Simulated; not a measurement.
The elements of this relaxed trial crystal are hidden behind letters.

```
lattice vectors (Å)
   3.8657    0.0000    0.0000
  -1.9329    3.3478    0.0000
   0.0000    0.0000   12.1755
fractional positions
X 0.6667 0.3333 0.3712
X 0.3333 0.6667 0.1077
X 0.3333 0.6667 0.6287
Z 0.6667 0.3333 0.8702
Q 0.6667 0.3333 0.1714
Q 0.6667 0.3333 0.6920
Q 0.3333 0.6667 0.3210
Q 0.3333 0.6667 0.8360
Q 0.0000 0.0000 0.9918
Q 0.0000 0.0000 0.5101
```

These are results of DFT PBE, scalar-relativistic, plane waves, PAW, not measurements. The final run on the 10-atom cell used 420 eV, a Γ-centred 6×6×2 mesh, 0.02 eV smearing and no spin polarisation.

* Space group: P3m1 (No. 156)
* Conventional cell: a = 3.866 Å, c = 12.176 Å
* Volume per atom: 15.76 Å³
* Density: 7.25 g/cm³
* Energy over the elements: −3.369 eV/atom
* Gap on the 6×6×2 mesh of the 10-atom cell: 3.80 eV

Energies are uncorrected and count from the elements' standard states at the same level.

**Question.** X is a lanthanide, Z is a lanthanide and Q is a p-block element of period 2. Which elements are they?

**Answer.** X = La, Z = Lu, Q = O, so the formula is La3LuO6. Density times volume gives a mean mass of 7.25 × 15.76/1.6605 = 68.8 u per atom, and this set has 68.8 u. La on its first site has 4 O at 2.31–2.43 Å and 3 O at 2.80 Å; Lu has 4 O at 2.17–2.27 Å, 3 O at 2.68 Å, 6 La at 3.65–3.69 Å and 1 O at 3.67 Å; O on its first site has 4 La at 2.36–2.43 Å, 3 O at 2.88 Å and 3 O at 3.12 Å; 7 more sites not described. Other sets within the hints have nearly the same mass, so mass alone doesn't settle it; this one was computed.

Kohn–Sham gaps at this level usually fall short of measured ones. A structure relaxed within its symmetry needn't be a true minimum.

Wall time of the runs with 10 atoms in the input, where recorded: PBE single point, 37 s; PBE cell relaxation (2 runs), 86 s to 4.7 min each. They ran on one thread of Intel Xeon at 2.7 GHz. Launch command: `dft run input.yaml --threads 1 --pin off --max-ram 2560MiB --backend cpu --events-out ev --progress --plain --runs-dir out`. This isn't a like-for-like benchmark. The hosts were shared, and the program was a development build.
